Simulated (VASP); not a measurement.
# CeO (F-43m) in VASP: notebook, part 2 of 2

VASP 6.6.1. The steps go on from the part before.

### 3 Single point, PBE+U, collinear spin, ferromagnetic start

Contents of INCAR:

```
ALGO     = Normal         # electronic algorithm
EDIFF    = 1E-6           # SCF threshold, eV
ENCUT    = 520            # plane-wave cutoff, eV
GGA      = PE             # functional
ISIF     = 2              # what is computed and relaxed
ISMEAR   = 0              # smearing method
ISPIN    = 2              # spin polarisation
LASPH    = True           # aspherical terms in the spheres
LCHARG   = False          # write CHGCAR
LDAU     = True           # DFT+U
LDAUJ    = 0 0          
LDAUL    = 3 -1           # shell
LDAUPRINT= 1            
LDAUTYPE = 2            
LDAUU    = 5 0            # U, eV
LMAXMIX  = 6              # l up to which the mixer works
LORBIT   = 11             # projections on sites
LREAL    = False          # projectors in reciprocal space
LWAVE    = False          # write WAVECAR
MAGMOM   = 1 0            # initial moments
NBANDS   = 20             # bands
NELM     = 100            # most SCF steps
NUPDOWN  = 4              # fixed moment
PREC     = Accurate       # precision mode
SIGMA    = 0.05           # smearing width, eV
```

Contents of KPOINTS:

```
k-points
0
Gamma
  6 6 6
```

Contents of POSCAR:

```
CeO
1.0
    0.0000000000      2.6331826700      2.6331826700
    2.6331826700      0.0000000000      2.6331826700
    2.6331826700      2.6331826700      0.0000000000
Ce O
1 1
Direct
    0.0000000000      0.0000000000      0.0000000000
    0.2500000000      0.2500000000      0.2500000000
```

Potentials or basis: VASP PAW PBE potentials, release 64 (Ce, O).

Command:

```console
$ cat potpaw_PBE.64/Ce/POTCAR potpaw_PBE.64/O/POTCAR > POTCAR
$ mpirun -np 1 vasp_std > vasp.out
```

OUTCAR:

```text
EDIFF = 1E-6
   ENCUT = 520
   GGA = PE
   ISIF = 2
   ISMEAR = 0
   ISPIN = 2
   LASPH = True
   LORBIT = 11
   LREAL = False
   NELM = 100
   NUPDOWN = 4
   PREC = Accurate

 ion  position               nearest neighbor table
   1  0.000  0.000  0.000-   2 2.28   2 2.28   2 2.28   2 2.28
   2  0.250  0.250  0.250-   1 2.28   1 2.28   1 2.28   1 2.28

  LATTYP: Found a face centered cubic cell.
 ALAT       =     5.2663653400

  Lattice vectors:

 A1 = (   0.0000000000,   2.6331826700,   2.6331826700)
 A2 = (   2.6331826700,   0.0000000000,   2.6331826700)
 A3 = (   2.6331826700,   2.6331826700,   0.0000000000)

Analysis of symmetry for initial positions (statically):
=====================================================================
 Subroutine PRICEL returns:
 Original cell was already a primitive cell.

 Routine SETGRP: Setting up the symmetry group for a
 face centered cubic supercell.

 Subroutine GETGRP returns: Found 24 space group operations
 (whereof 24 operations were pure point group operations)
 out of a pool of 48 trial point group operations.

The static configuration has the point symmetry T_d .

Analysis of symmetry for dynamics (positions and initial velocities):
=====================================================================
 Subroutine PRICEL returns:
 Original cell was already a primitive cell.

 Routine SETGRP: Setting up the symmetry group for a
 face centered cubic supercell.

 Subroutine GETGRP returns: Found 24 space group operations
 (whereof 24 operations were pure point group operations)
 out of a pool of 48 trial point group operations.

The dynamic configuration has the point symmetry T_d .

Analysis of structural, dynamic, and magnetic symmetry:
=====================================================================
 Subroutine PRICEL returns:
 Original cell was already a primitive cell.

 Routine SETGRP: Setting up the symmetry group for a
 face centered cubic supercell.

 Subroutine GETGRP returns: Found 24 space group operations
 (whereof 24 operations were pure point group operations)
 out of a pool of 48 trial point group operations.

The overall configuration has the point symmetry T_d .

 Subroutine INISYM returns: Found 24 space group operations
[... 170 lines left out ...]
  o =  0.0063  v =  0.0000  0.0000  0.0000  0.0000  0.0000  0.0000  0.0000  0.0185 -0.0000  0.0143 -0.0361  0.6118  0.0000 -0.7898      0.0000  0.0000  0.0000  0.0000  0.0000  0.0000  0.0000  0.0000  0.0000  0.0000  0.0000  0.0000  0.0000  0.0000
  o =  0.0063  v =  0.0000  0.0000  0.0000  0.0000  0.0000  0.0000  0.0000  0.0259 -0.0000  0.0201  0.9988  0.0216 -0.0000 -0.0279      0.0000  0.0000  0.0000  0.0000  0.0000  0.0000  0.0000  0.0000  0.0000  0.0000  0.0000  0.0000  0.0000  0.0000
  o =  0.0063  v =  0.0000  0.0000  0.0000  0.0000  0.0000  0.0000  0.0000  0.7899  0.0000  0.6119 -0.0319 -0.0150 -0.0000  0.0194      0.0000  0.0000  0.0000  0.0000  0.0000  0.0000  0.0000  0.0000  0.0000  0.0000  0.0000  0.0000  0.0000  0.0000
  o =  0.0170  v =  0.0000  0.0000  0.0000  0.0000  0.0000  0.0000  0.0000 -0.0000  1.0000  0.0000  0.0000  0.0000  0.0000  0.0000      0.0000  0.0000  0.0000  0.0000  0.0000  0.0000  0.0000  0.0000  0.0000  0.0000  0.0000  0.0000  0.0000  0.0000
  o =  0.0330  v = -0.7906  0.0000 -0.6124 -0.0000  0.0000 -0.0000  0.0000  0.0000  0.0000  0.0000  0.0000  0.0000  0.0000  0.0000      0.0000  0.0000  0.0000  0.0000  0.0000  0.0000  0.0000  0.0000  0.0000  0.0000  0.0000  0.0000  0.0000  0.0000
  o =  0.0330  v =  0.0000  0.0000  0.0000  0.9990 -0.0268  0.0000  0.0346  0.0000  0.0000  0.0000  0.0000  0.0000  0.0000  0.0000      0.0000  0.0000  0.0000  0.0000  0.0000  0.0000  0.0000  0.0000  0.0000  0.0000  0.0000  0.0000  0.0000  0.0000
  o =  0.0330  v =  0.0000  0.0000  0.0000 -0.0438 -0.6118 -0.0000  0.7898  0.0000  0.0000  0.0000  0.0000  0.0000  0.0000  0.0000      0.0000  0.0000  0.0000  0.0000  0.0000  0.0000  0.0000  0.0000  0.0000  0.0000  0.0000  0.0000  0.0000  0.0000
  o =  0.0957  v =  0.0000 -1.0000  0.0000  0.0000 -0.0000  0.0000  0.0000  0.0000  0.0000  0.0000  0.0000  0.0000  0.0000  0.0000      0.0000  0.0000  0.0000  0.0000  0.0000  0.0000  0.0000  0.0000  0.0000  0.0000  0.0000  0.0000  0.0000  0.0000
  o =  0.3163  v =  0.0000 -0.0000  0.0000  0.0000  0.0039 -1.0000  0.0030  0.0000  0.0000  0.0000  0.0000  0.0000  0.0000  0.0000      0.0000  0.0000  0.0000  0.0000  0.0000  0.0000  0.0000  0.0000  0.0000  0.0000  0.0000  0.0000  0.0000  0.0000
  o =  0.3163  v = -0.6124  0.0000  0.7906  0.0000 -0.0000  0.0000 -0.0000  0.0000  0.0000  0.0000  0.0000  0.0000  0.0000  0.0000      0.0000  0.0000  0.0000  0.0000  0.0000  0.0000  0.0000  0.0000  0.0000  0.0000  0.0000  0.0000  0.0000  0.0000
  o =  0.3163  v =  0.0000 -0.0000 -0.0000 -0.0000 -0.7906 -0.0050 -0.6124  0.0000  0.0000  0.0000  0.0000  0.0000  0.0000  0.0000      0.0000  0.0000  0.0000  0.0000  0.0000  0.0000  0.0000  0.0000  0.0000  0.0000  0.0000  0.0000  0.0000  0.0000

 number of electron      18.0000004 magnetization       3.9999702

 Free energy of the ion-electron system (eV)
  ---------------------------------------------------
  ext. energy  EPLUGINS =         0.00000000
  ---------------------------------------------------
  free energy    TOTEN  =        -7.68516465 eV

  energy without entropy =       -7.67872196  energy(sigma->0) =       -7.68194331

 E-fermi :   2.6049     XC(G=0): -10.7727

 val. band max:        9.6155623164   @ k =   0.3333   0.1667   0.0000
 cond. band min:       2.6387635855   @ k =  -0.3333   0.3333   0.0000
 fundamental gap:     -6.9767987309
 Fermi energy:         9.6980595102

 spin component 1

 k-point     1 :       0.0000    0.0000    0.0000
  band No.  band energies     occupation
      1     -26.7911      1.00000
      2     -13.7353      1.00000
      3      -9.0557      1.00000
      4      -9.0557      1.00000
      5      -9.0557      1.00000
      6      -0.0440      1.00000
[... 344 lines left out ...]
      6       0.2868      1.00000
[... 12 lines left out ...]
     19      13.8419      0.00000
     20      15.1539      0.00000
 Fermi energy:         2.6048814824

 spin component 2

 k-point     1 :       0.0000    0.0000    0.0000
  band No.  band energies     occupation
      1     -25.8208      1.00000
      2     -12.1405      1.00000
      3      -8.0944      1.00000
      4      -8.0944      1.00000
      5      -8.0944      1.00000
      6       1.4075      1.00000
[... 357 lines left out ...]
     19      15.0919      0.00000
     20      16.2769      0.00000

------------------------ aborting loop because EDIFF is reached ----------------------------------------

  FORCE on cell =-STRESS in cart. coord.  units (eV):
  Direction    XX          YY          ZZ          XY          YZ          ZX
  --------------------------------------------------------------------------------------
  -------------------------------------------------------------------------------------
  Total        6.9634970      6.9634970      6.9634970      0.0000000     -0.0000000      0.0000000
  in kB      305.5378496    305.5378496    305.5378496      0.0000000     -0.0000000      0.0000000
  external PRESSURE =     305.5378496 kB  Pullay stress =       0.0000000 kB

 VOLUME and BASIS-vectors are now :
 -----------------------------------------------------------------------------
  energy-cutoff  :      520.00
  volume of cell :       36.52
      direct lattice vectors                 reciprocal lattice vectors
     0.000000000  2.633182670  2.633182670    -0.189884282  0.189884282  0.189884282
     2.633182670  0.000000000  2.633182670     0.189884282 -0.189884282  0.189884282
     2.633182670  2.633182670  0.000000000     0.189884282  0.189884282 -0.189884282

 POSITION                                       TOTAL-FORCE (eV/Angst)
 -----------------------------------------------------------------------------------
      0.00000      0.00000      0.00000        -0.000000     -0.000000     -0.000000
      1.31659      1.31659      1.31659         0.000000      0.000000      0.000000
 -----------------------------------------------------------------------------------
    total drift:                               -0.000000     -0.000000     -0.000000

  FREE ENERGIE OF THE ION-ELECTRON SYSTEM (eV)
  ---------------------------------------------------
  free  energy   TOTEN  =        -7.6851646532 eV

  energy  without entropy=       -7.6787219646  energy(sigma->0) =       -7.68194331

 total charge

# of ion       s       p       d       f       tot
--------------------------------------------------
    1        2.050   5.666   1.040   1.182   9.938
    2        1.614   3.299   0.000   0.000   4.913
--------------------------------------------------
tot          3.664   8.965   1.040   1.182  14.852

 magnetization (x)

# of ion       s       p       d       f       tot
--------------------------------------------------
    1        0.033   0.134   0.619   1.091   1.877
    2        0.016   0.801   0.000   0.000   0.817
--------------------------------------------------
tot          0.049   0.935   0.619   1.091   2.694
```

It took 21 s on 1 thread of Intel Xeon 6975P-C (Granite Rapids), shared host; peak memory 0.19 GiB.

Results:

```yaml
Free_energy: -7.6852 eV
Pressure: 30.6 GPa
Net_moment: 4.00 μB per cell
Site_moments: Ce +1.88; O +0.82 μB
Valence_electrons_inside_the_program's_atomic_spheres: Ce 9.94; O 4.91
```

Eigenvalues of the final occupation matrices:
```tsv
site	spin	trace	eigenvalues
site 1 f	1	1.14	0.03 0.03 0.03 0.10 0.32 0.32 0.32
site 1 f	2	0.05	0.00 0.00 0.00 0.01 0.01 0.01 0.02
```

Caveat: the magnetic or orbital state may not be the lowest; the moment is held away from its start; the pressure on the cell as given is tens of GPa; spin-orbit coupling is left out, which moves the levels of the heavy elements; the total moment is fixed, so each spin has its own Fermi level. The state reached can hang on the start; a lower one may exist.
